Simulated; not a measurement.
Relaxing an invented CoTe structure

These are results of an electronic-structure code, DFT PBE, scalar-relativistic, plane waves, PAW, not measurements. Cutoff 420 eV, Gaussian smearing, Γ-centred meshes. Cell and atoms relax first on a coarse mesh, the cell is then made exact in the group found at 0.06 to 0.08 Å, and last on a converged mesh; the steps can't lower the symmetry of their start. Collinear spin, starting moments Co 3.0 (×4) μB.

A trial structure of CoTe was built thus: species swapped into a database cell of TiAs (P6_3/mmc, No. 194), with Co on the Ti sites and Te on the As sites. Lengths were set from tabulated atomic sizes, so they are only a guess.

```yaml
crystal:
  lattice:
    - [3.85791, 0.00000, 0.00000]
    - [-1.92895, 3.34105, 0.00000]
    - [0.00000, 0.00000, 13.00063]
  atoms:
    - { symbol: Co, position: [0.33333, 0.66667, 0.12500] }
    - { symbol: Co, position: [0.66667, 0.33333, 0.62500] }
    - { symbol: Co, position: [0.33333, 0.66667, 0.37500] }
    - { symbol: Co, position: [0.66667, 0.33333, 0.87500] }
    - { symbol: Te, position: [0.00000, 0.00000, 0.00000] }
    - { symbol: Te, position: [0.00000, 0.00000, 0.50000] }
    - { symbol: Te, position: [0.33333, 0.66667, 0.75000] }
    - { symbol: Te, position: [0.66667, 0.33333, 0.25000] }
```

The zero of energy is the elements' standard structures at the same level; no fitted shifts are applied.

Task: What does it relax into?

Result: The symmetry stays P6_3/mmc (No. 194). The volume per atom shrinks by 13.4 %, from 20.9 to 18.1 Å³. The shortest distance goes from 2.76 Å (Co–Te) to 2.54 Å (Co–Te). Conventional cell: a = 3.776 Å, c = 11.743 Å. Co has 3 Te at 2.54 Å, 1 Co at 2.60 Å and 3 Te at 2.73 Å; Te on a site of symmetry -3m has 6 Co at 2.73 Å; Te on a site of symmetry -6m2 has 6 Co at 2.54 Å.

```
Co Te
1.0
     3.77643    0.00000    0.00000
    -1.88822    3.27049    0.00000
     0.00000    0.00000   11.74341
Co Te
4 4
Direct
  0.33333 0.66667 0.13941
  0.66667 0.33333 0.63941
  0.33333 0.66667 0.36059
  0.66667 0.33333 0.86059
  0.00000 0.00000 0.00000
  0.00000 0.00000 0.50000
  0.33333 0.66667 0.75000
  0.66667 0.33333 0.25000
```

Task: How does it come out in energy, and is it a metal?

Result: The formation energy is +0.11 eV/atom and the gap on the 12×12×4 mesh of the 8-atom cell is 0 eV (a metal). The net moment per atom is 0.14 μB. The moment by site is Co 0.3 (×4) μB.

A positive value: parting into the elements would lower its energy.

The last run used collinear spin and Gaussian smearing of 0.10 eV. Spin–orbit coupling, which can matter for Te, is left out. The reference form of Te is held partly by dispersion forces, which this level lacks. Another magnetic order may lie lower. A structure relaxed within its symmetry needn't be a true minimum. Another cell of the same search, in P6_3/mmc, lies 139 meV/atom lower, so this cell isn't the stable form at this level. Site moments count only spheres around the atoms; the net moment includes the space between them.

Run times: 3 of the runs behind this (PBE cell relaxation; inputs of 4 to 8 atoms) took 94 s to 9.3 min of wall time each, on one thread of Intel Xeon Platinum 8223CL (Skylake/Cascade Lake). Launch command: `dft run input.yaml --threads 1 --pin off --max-ram 2560MiB --backend cpu --events-out ev --progress --plain --runs-dir out`. The hosts were shared, and the program was a development build.
